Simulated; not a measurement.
The elements of this relaxed trial crystal are hidden behind letters.

```
lattice vectors (Å)
   0.0000    4.4710    4.4710
   4.4710    0.0000    4.4710
   4.4710    4.4710    0.0000
fractional positions
X 0.7500 0.7500 0.7500
Z 0.3741 0.8778 0.3741
Z 0.3741 0.3741 0.3741
Z 0.8778 0.3741 0.3741
Z 0.3741 0.3741 0.8778
Q 0.0000 0.0000 0.0000
```

Level of theory: DFT PBE, scalar-relativistic, plane waves, PAW. Settings of the last relaxation (6-atom cell): 420 eV, 8×8×8 k points, Gaussian smearing of 0.10 eV, no spin polarisation.

| Property | Result |
| --- | --- |
| Space group | F-43m (No. 216) |
| Conventional cell | a = 8.942 Å |
| Volume per atom | 29.79 Å³ |
| Density | 7.52 g/cm³ |
| Formation energy | −0.15 eV/atom |
| Gap on the 8×8×8 mesh of the 6-atom cell | 0 eV (a metal) |

Energies are uncorrected and count from the elements' standard states at the same level.

Question: X is an s-block element of period 6, Z is a p-block element of period 5 and Q is a d-block element of period 6. Which elements are they?

Answer: X = Ba, Z = Sn, Q = Au, so the formula is BaSn4Au. Density times volume gives a mean mass of 7.52 × 29.79/1.6605 = 134.9 u per atom, and this set has 134.9 u. Around Ba lie 12 Sn at 3.71 Å and 4 Au at 3.87 Å; Sn is surrounded by 6 Sn at 3.14–3.19 Å, 3 Au at 3.70 Å and 3 Ba at 3.71 Å; around Au lie 12 Sn at 3.70 Å and 4 Ba at 3.87 Å. Other sets within the hints have nearly the same mass, so mass alone doesn't settle it; this one was computed.

These runs have no spin–orbit coupling, which can matter for Au. Symmetry constrained the relaxation, so the result can be a saddle point. Another cell of BaSn4Au relaxed alike, in P6/mmm, lies 135 meV/atom lower, so this cell isn't the stable form at this level.

Wall-clock times with 6 atoms in the input, where recorded: PBE single point, 4.5 s; PBE cell relaxation (3 runs), 22 s to 3 min each. They ran on one thread of Arm Neoverse V2. Launch command: `dft run input.yaml --threads 1 --pin off --max-ram 2560MiB --backend cpu --events-out ev --progress --plain --runs-dir out`. The times give a sense of scale, and aren't a controlled comparison. The hosts were shared, and the program was a development build.
